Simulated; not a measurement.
# SiS2: energy against volume in PBE, exact exchange and the RPA

The task here is to estimate one member of a computed series from the others.

Program: an electronic-structure code. PBE orbitals, norm-conserving pseudopotentials, plane waves. Spin-unpolarised throughout. Whether this structure exists isn't addressed.

### Starting point

The cell was relaxed beforehand with r2SCAN+rVV10; volume changes: +0 %, -5 %, +5 %, -10 %, +10 %.

The symmetry is P-3m1 (No. 164, trigonal); conventional cell a = 3.281 Å, c = 5.893 Å, 18.31 Å³ an atom. Si has 6 S at 2.31 Å; S has 3 Si at 2.31 Å.

Coordinates:

```xyz
3
Lattice="3.2811 0.0000 0.0000 -1.6406 2.8415 0.0000 0.0000 0.0000 5.8925" Properties=species:S:1:pos:R:3 pbc="T T T"
Si    0.0000    0.0000    0.0000
S     0.0000    1.8944    1.3134
S     1.6406    0.9472    4.5792
```

Set-up of the first run:

The input, input.yaml:

```yaml
crystal:
  lattice:
    - [3.2811377183, 0.0, 0.0]
    - [-1.6405688592, 2.8415486174, 0.0]
    - [0.0, 0.0, 5.8925371464]
  atoms:
    - { symbol: Si, position: [0.0, 0.0, 0.0] }
    - { symbol: S, position: [0.3333333333, 0.6666666667, 0.2228893838] }
    - { symbol: S, position: [0.6666666667, 0.3333333333, 0.7771106162] }
kpoints:
  mp_grid: { grid: [6, 6, 2] }
hamiltonian:
  xc: pbe
  pseudopotentials: { kind: nc }
scf:
  occupations: { method: fixed }
output:
  rpa_energy:
    ecut_chi_ladder: [124, 139, 154, 170, 187]
    long_wavelength: optical_limit
  write_density: true
  write_potential: true
  elf: true
  volumetric_format: npy
basis:
  ecutwfc: 770.0
```

Among the steps run: The unscaled cell; Volume -5 %; Volume +5 %; Volume -10 %; Volume +10 %.

One of the session's tables, all rows but one given; the rest of the session is left out.

Energies in meV/atom from the unscaled cell:

| volume (Å³/atom) | PBE | exact exchange | EXX+RPA | RPA correlation |
| --- | --- | --- | --- | --- |
| 16.482 | 101.1 | 77.5 | 49.4 | -28.1 |
| 17.397 | ? | ? | ? | ? |
| 18.313 | 0.0 | 0.0 | 0.0 | 0.0 |
| 19.229 | -1.0 | 20.0 | 22.8 | 2.8 |
| 20.144 | 21.2 | 67.6 | 67.8 | 0.2 |

Q: Estimate the row for volume (Å³/atom) = 17.397 from the others.

Worked estimate for «PBE». A straight line through the neighbours (16.482, 101.1) and (18.313, 0.0) gives 101.1 + (0.0 − 101.1) × (17.397 − 16.482) / (18.313 − 16.482) = 50.6; a parabola fitted to 3 rows on both sides gives 34.1.

**Answer.** PBE: 31.0; exact exchange: 15.7; EXX+RPA: 5.2; RPA correlation: -10.5. In «PBE» the line misses by +19.6 and the parabola by +3.1.

Timing: 5 timed runs behind this (inputs of 3 atoms) took 2.2 to 3.8 min of wall time each (median 2.5 min), on one NVIDIA H100 GPU, with 2 threads of AMD EPYC 7R13 (Zen 3). The hosts were shared with other jobs. The program was a development build.
